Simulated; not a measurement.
# Band table of Zr2Au

```
CELL_PARAMETERS angstrom
-1.65368 1.65368 5.84648
1.65368 -1.65368 5.84648
1.65368 1.65368 -5.84648
ATOMIC_POSITIONS crystal
Zr 0.33961 0.33961 0.00000
Zr 0.66039 0.66039 0.00000
Au 0.00000 0.00000 0.00000
```

The cell comes from a relaxation on PAW files under the same functional, begun from a database entry that needn't be the ground state.

Computed with an electronic-structure code; functional PBE, non-relativistic. Settings: a Γ-centred 15×15×15 k mesh, Fermi–Dirac smearing of 0.05 eV, no spin polarisation. Methods: LAPW: all electrons, basis error target 0.5 meV/atom.

This run: no relativity.

Path points, in fractions of the reciprocal vectors: Γ (0.000, 0.000, 0.000), X (0.000, 0.000, 0.500), P (0.250, 0.250, 0.250), N (0.000, 0.500, 0.000), M (0.500, 0.500, -0.500), S (0.270, 0.730, -0.270), S0 (-0.270, 0.270, 0.270). The distance column jumps between branches of the path. Levels in eV from the Fermi level; bands 36 to 52, counted from the lowest band of the run. The gap is zero, the pressure 7.95 GPa.

```
# k(1/Å) point b36 b37 b38 b39 b40 b41 b42 b43 b44 b45 b46 b47 b48 b49 b50 b51 b52
0.000 Γ -6.80 -6.62 -6.09 -5.63 -5.63 -5.31 -3.00 -1.97 -0.22 0.35 1.45 1.45 2.42 2.42 2.43 2.80 2.89
0.336 - -6.58 -6.31 -5.77 -5.76 -5.74 -5.43 -2.44 -1.57 -0.61 0.44 0.80 1.26 1.30 2.08 2.46 3.07 4.52
0.672 - -6.11 -6.06 -6.03 -5.97 -5.85 -4.30 -1.46 -1.09 -0.91 0.34 0.75 0.78 1.41 1.48 2.42 2.79 6.24
1.007 - -6.58 -6.28 -6.27 -5.73 -5.14 -2.99 -1.92 -1.23 -0.79 -0.37 0.57 1.97 2.26 2.86 3.01 3.79 6.47
1.343 X -6.76 -6.36 -6.33 -5.77 -4.65 -2.42 -2.13 -1.99 -0.89 -0.83 1.57 2.12 3.36 3.56 4.59 4.62 5.85
1.410 - -6.76 -6.36 -6.33 -5.78 -4.65 -2.42 -2.11 -1.99 -1.14 -0.55 1.46 2.15 3.49 3.52 4.59 4.62 5.73
1.478 - -6.75 -6.36 -6.33 -5.78 -4.65 -2.41 -2.05 -1.99 -1.39 -0.22 1.19 2.21 3.40 3.79 4.59 4.62 5.42
1.545 - -6.75 -6.35 -6.34 -5.78 -4.65 -2.41 -1.99 -1.94 -1.61 0.13 0.85 2.28 3.28 4.18 4.59 4.62 5.02
1.612 P -6.75 -6.35 -6.35 -5.79 -4.65 -2.41 -1.99 -1.80 -1.80 0.49 0.49 2.31 3.22 4.59 4.60 4.60 4.62
1.849 - -6.65 -6.35 -6.26 -5.76 -4.94 -2.28 -2.26 -1.55 -1.48 -0.12 0.50 2.11 2.93 3.58 3.68 4.96 5.21
2.087 - -6.38 -6.37 -6.04 -5.84 -5.43 -2.34 -2.04 -1.19 -1.11 -0.87 0.42 1.22 1.73 2.74 3.47 5.03 5.05
2.324 - -6.43 -6.30 -6.06 -5.80 -5.47 -2.54 -2.30 -1.08 -1.02 0.03 0.30 0.47 1.09 1.78 3.37 4.43 4.60
2.562 N -6.55 -6.43 -5.90 -5.69 -5.45 -2.90 -2.28 -1.02 -0.92 0.32 0.63 0.63 0.66 1.18 3.31 3.76 4.38
2.809 - -6.55 -6.34 -5.82 -5.67 -5.59 -3.88 -1.95 -1.45 -0.45 0.30 0.44 0.79 0.98 1.11 3.42 3.84 4.06
3.055 - -6.62 -6.08 -5.96 -5.65 -5.62 -5.09 -2.23 -1.21 -0.97 0.46 0.83 0.94 1.10 1.25 3.55 3.68 3.90
3.302 - -6.72 -6.42 -5.87 -5.76 -5.64 -5.41 -2.74 -1.75 -0.50 0.46 0.99 1.29 1.54 1.87 3.25 3.33 3.82
3.549 Γ -6.80 -6.62 -6.09 -5.63 -5.63 -5.31 -3.00 -1.97 -0.22 0.35 1.45 1.45 2.42 2.42 2.43 2.80 2.89
3.683 - -6.80 -6.61 -6.02 -5.63 -5.63 -5.31 -3.10 -1.93 -0.41 0.29 1.27 1.27 2.48 2.70 2.70 2.77 3.21
3.818 - -6.81 -6.62 -5.80 -5.64 -5.64 -5.31 -3.42 -1.81 -0.72 0.14 0.99 0.99 2.61 2.71 3.23 3.23 3.89
3.952 - -6.82 -6.64 -5.64 -5.64 -5.46 -5.31 -3.88 -1.68 -0.91 -0.03 0.80 0.80 2.66 2.74 3.75 3.75 4.00
4.086 M -6.83 -6.65 -5.64 -5.64 -5.31 -5.23 -4.17 -1.61 -0.96 -0.10 0.74 0.74 2.64 2.80 3.98 3.98 4.03
4.305 - -6.75 -6.53 -5.81 -5.64 -5.40 -5.09 -3.79 -1.51 -0.91 0.08 0.70 0.89 2.37 2.44 3.23 3.52 3.96
4.523 - -6.66 -6.13 -6.12 -5.67 -5.60 -4.68 -2.91 -1.27 -0.74 0.35 0.54 1.17 1.45 1.99 2.77 3.14 3.88
4.742 - -6.58 -6.36 -5.79 -5.70 -5.69 -3.98 -1.93 -1.00 -0.66 0.09 0.20 1.06 1.14 1.54 2.74 3.52 3.75
4.960 S -6.53 -6.46 -5.90 -5.69 -5.48 -3.13 -1.69 -1.50 -0.63 0.07 0.49 0.74 0.80 1.18 3.27 3.66 4.28
5.519 S0 -6.53 -6.46 -5.90 -5.69 -5.48 -3.13 -1.69 -1.50 -0.63 0.07 0.49 0.74 0.80 1.18 3.27 3.66 4.28
5.775 - -6.54 -6.37 -5.85 -5.67 -5.52 -3.59 -2.02 -1.64 -0.25 0.00 0.61 0.69 0.99 1.08 3.65 3.81 4.71
6.032 - -6.60 -6.10 -5.87 -5.65 -5.65 -5.00 -2.04 -1.28 -1.02 0.46 0.72 1.05 1.07 1.08 3.72 3.87 4.32
6.288 - -6.71 -6.38 -5.84 -5.79 -5.64 -5.42 -2.67 -1.72 -0.52 0.51 0.92 1.31 1.48 1.77 3.39 3.57 3.60
6.545 Γ -6.80 -6.62 -6.09 -5.63 -5.63 -5.31 -3.00 -1.97 -0.22 0.35 1.45 1.45 2.42 2.42 2.43 2.80 2.89
```

Time and hardware: the run behind this (3 atoms in its input) needed 3.9 min on one thread of Arm Neoverse V2, with a peak memory of 1.8 GiB. The command was `dft run input.yaml --threads 1 --pin off --max-ram 3072MiB --backend cpu --events-out ev --progress --plain --runs-dir out`. The host was shared, and the program was a development build.
